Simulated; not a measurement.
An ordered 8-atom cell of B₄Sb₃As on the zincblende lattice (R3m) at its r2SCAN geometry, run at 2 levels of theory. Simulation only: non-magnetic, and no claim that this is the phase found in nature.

The PBE+SOC input:
```yaml
crystal:
  lattice:
    - [1.8185544018, 1.0499428734, 11.8733022684]
    - [-1.8185544018, 1.0499428734, 11.8733022684]
    - [0.0, -2.0998857469, 11.8733022684]
  atoms:
    - { symbol: As, position: [-0.0010187263, -0.0010187263, -0.0010187263] }
    - { symbol: Sb, position: [0.7480621968, 0.7480621968, 0.7480621968] }
    - { symbol: Sb, position: [0.5002230415, 0.5002230415, 0.5002230415] }
    - { symbol: Sb, position: [0.252355339, 0.252355339, 0.252355339] }
    - { symbol: B, position: [0.6840447153, 0.6840447153, 0.6840447153] }
    - { symbol: B, position: [0.4365733141, 0.4365733141, 0.4365733141] }
    - { symbol: B, position: [0.188754649, 0.188754649, 0.188754649] }
    - { symbol: B, position: [0.9410054704, 0.9410054704, 0.9410054704] }
kpoints:
  mp_grid: { grid: [8, 8, 8] }
  band_path:
    path:
      - [0.0, 0.0, 0.0]
      - [-0.5, -0.5, -0.5]
      - [-0.5, -0.1718797784, -0.8281202216]
      - [-0.1718797784, 0.1718797784, -0.5]
      - [0.0, 0.0, -0.5]
      - [0.0, 0.3359398892, -0.3359398892]
      - [-0.3359398892, 0.0, -0.6640601108]
      - [-0.5, 0.0, -0.5]
      - [0.260417, 0.260417, -0.161458]
    npoints: 1
hamiltonian:
  xc: pbe
scf:
  occupations: { method: fermi_dirac, width: 0.02 }
  n_extra_bands: 12
magnetization:
  noncollinear: true
  spin_orbit: true
output:
  forces: true
  stress: true
  eigenvalues: true
```

Main results, then, where recorded, the levels near the gap in eV from the Fermi energy (columns number the bands from 0), one row a point of the path (Γ, T, H₂, H₀, L, S₀, S₂, F, (0.260, 0.260, -0.161)):
```
Crystal: 8 atoms, lattice volume = 136.024 Å³
Symmetry: 6 space group operations + 6 with time reversal
Magnetic group: BNS 160.66 (UNI 1296)
```
```
Basis set: ecut = 420 eV, 2607 PW (Γ), FFT grids on a1−a3, a2−a3, a3
k-points: 65 of 512 (time reversal used)
SCF 1 converged in 10 iterations: F = -24938.079881 eV  dr2 = 1.28e-8
Free energy (F): -24938.079881 eV
Fermi energy:    11.099893 eV
--- Forces (eV/Å), atoms counted from 1 ---
  atom   1  As      0.00000      0.00000      0.07376
  atom   2  Sb      0.00000      0.00000    -0.02259
  atom   3  Sb      0.00000      0.00000    -0.01643
  atom   4  Sb      0.00000      0.00000    -0.02277
  atom   5  B       0.00000      0.00000    -0.03716
  atom   6  B       0.00000      0.00000      0.01749
  atom   7  B       0.00000      0.00000      0.01565
  atom   8  B       0.00000      0.00000    -0.00793
--- Stress (GPa, compression-positive) ---
        1.471607       0.000000       0.000000
        0.000000       1.471607       0.000000
        0.000000       0.000000       1.509369
  P = ⅓ Tr σ = 1.4842 GPa (14.842 kbar)
```
```tsv
band_62	band_63	band_64	band_65	band_66	band_67	band_68	band_69	band_70	band_71	band_72	band_73	band_74	band_75	band_76	band_77
-1.448	-1.448	-1.183	-1.183	-0.732	-0.732	-0.410	-0.410	-0.310	-0.310	0.486	0.486	1.971	1.971	2.153	2.153
-1.618	-1.618	-1.033	-1.033	-0.808	-0.808	-0.808	-0.808	-0.584	-0.584	0.522	0.522	1.918	1.918	2.299	2.299
-5.433	-5.312	-4.013	-3.985	-3.784	-3.727	-3.468	-3.416	-3.336	-3.281	1.616	1.652	1.719	1.755	2.626	2.653
-5.433	-5.312	-4.013	-3.985	-3.784	-3.727	-3.468	-3.416	-3.336	-3.281	1.616	1.652	1.719	1.755	2.626	2.653
-3.780	-3.780	-3.404	-3.404	-3.273	-3.273	-2.623	-2.623	-2.425	-2.425	0.539	0.539	0.910	0.910	1.812	1.812
-5.478	-5.253	-4.090	-3.994	-3.728	-3.712	-3.541	-3.453	-3.253	-3.237	1.482	1.506	2.064	2.129	2.154	2.207
-5.478	-5.253	-4.090	-3.994	-3.728	-3.712	-3.541	-3.453	-3.253	-3.237	1.482	1.506	2.064	2.129	2.154	2.207
-4.160	-4.160	-3.466	-3.466	-3.190	-3.190	-2.293	-2.293	-2.011	-2.011	0.362	0.362	0.686	0.686	1.364	1.364
-3.646	-3.563	-3.561	-3.492	-2.897	-2.855	-2.849	-2.810	-2.120	-2.107	0.316	0.316	0.917	0.921	1.412	1.418
```

The PBE+SOC gap is indirect, 0.63 eV (Γ to k = (0.260, 0.260, -0.161)), below the direct gap of 0.80 eV at Γ.

Question: Another run on the same cell gave
```
Basis set: ecut = 420 eV, 2607 PW (Γ), FFT grids on a1−a2, a2, −a2+a3
k-points: 32 of 216 (time reversal used)
SCF 1 stopped early in 6 iterations: F = -24930.706378 eV  dr2 = 2.13e-5
SCF 2 stopped early in 8 iterations: F = -24943.286664 eV  dr2 = 5.22e-6
hybrid outer 1: dexx = +2.867e-2 eV, tail = 1.58e-4 eV
SCF 3 converged in 6 iterations: F = -24943.286761 eV  dr2 = 3.96e-9
hybrid outer 2: dexx = +4.208e-6 eV, tail = 6.55e-8 eV, Δε = 2.78e-3 eV, ΔF = 4.19e-3 eV/Å
Free energy (F): -24943.286761 eV
Fermi energy:    10.064661 eV
--- Forces (eV/Å), atoms counted from 1 ---
  atom   1  As      0.00000      0.00000      0.03097
  atom   2  Sb      0.00000      0.00000      0.01366
  atom   3  Sb      0.00000      0.00000      0.00428
  atom   4  Sb      0.00000      0.00000      0.00644
  atom   5  B       0.00000      0.00000    -0.00250
  atom   6  B       0.00000      0.00000    -0.00424
  atom   7  B       0.00000      0.00000    -0.00774
  atom   8  B       0.00000      0.00000    -0.04087
--- Stress (GPa, compression-positive) ---
       -1.485371       0.000000       0.000000
        0.000000      -1.485371       0.000000
        0.000000       0.000000      -1.562606
  P = ⅓ Tr σ = -1.5111 GPa (-15.111 kbar)
```
```tsv
band_31	band_32	band_33	band_34	band_35	band_36	band_37	band_38
-1.005	-1.005	-0.195	0.000	0.000	2.231	3.799	3.991
-1.518	-0.569	-0.569	-0.305	-0.305	2.265	3.736	4.184
-5.597	-3.999	-3.739	-3.385	-3.243	3.327	3.442	4.431
-5.597	-3.999	-3.739	-3.385	-3.243	3.327	3.442	4.431
-3.796	-3.272	-3.177	-2.498	-2.276	2.175	2.517	3.562
-5.523	-4.052	-3.694	-3.447	-3.172	3.176	3.840	3.925
-5.523	-4.052	-3.694	-3.447	-3.172	3.176	3.840	3.925
-4.238	-3.436	-3.125	-1.990	-1.904	1.936	2.347	3.070
-3.552	-3.479	-2.756	-2.679	-1.932	1.894	2.587	3.086
```
Which level of theory gave it?

Answer: It is PBE0, judged by the exchange loop and the size of the gap (a near hybrid could fit too), on 6×6×6; the blocks that differ from the first input, but for the band path:
```yaml
kpoints:
  mp_grid: { grid: [6, 6, 6] }
hamiltonian:
  xc: pbe0
scf:
  occupations: { method: fixed }
  n_extra_bands: 6
```
(magnetization left out)
With PBE0 the valence top lies at Γ and the conduction bottom at k = (0.260, 0.260, -0.161), 1.89 eV higher; the smallest vertical gap, at Γ, is 2.23 eV. The mean pressure at these positions is -1.5 GPa, compression counted positive. The stress of a hybrid is loosely converged here.

Small level splittings and stresses of the hybrids carry the error of their coarser meshes.

Totals of different functionals, or with and without spin-orbit coupling, can't be compared.

Only the levels marked +SOC include spin-orbit coupling.

Time and hardware: 5 timed runs behind this (inputs of 8 atoms) needed 22 s to 11 min of wall time each (median 1.9 min), on 4 threads of Arm Neoverse V1. Of these: PBE band structure, 22 s; PBE relaxation, 82 s; r2SCAN relaxation, 2 min; PBE0 single point, 11 min. Launch command: `dft run input.yaml --threads 4 --pin off --max-ram 6451MiB --backend cpu --events-out ev --progress --plain --runs-dir out`. Each time covers all that its run computed. The hosts were shared with other jobs. The program was a development build.
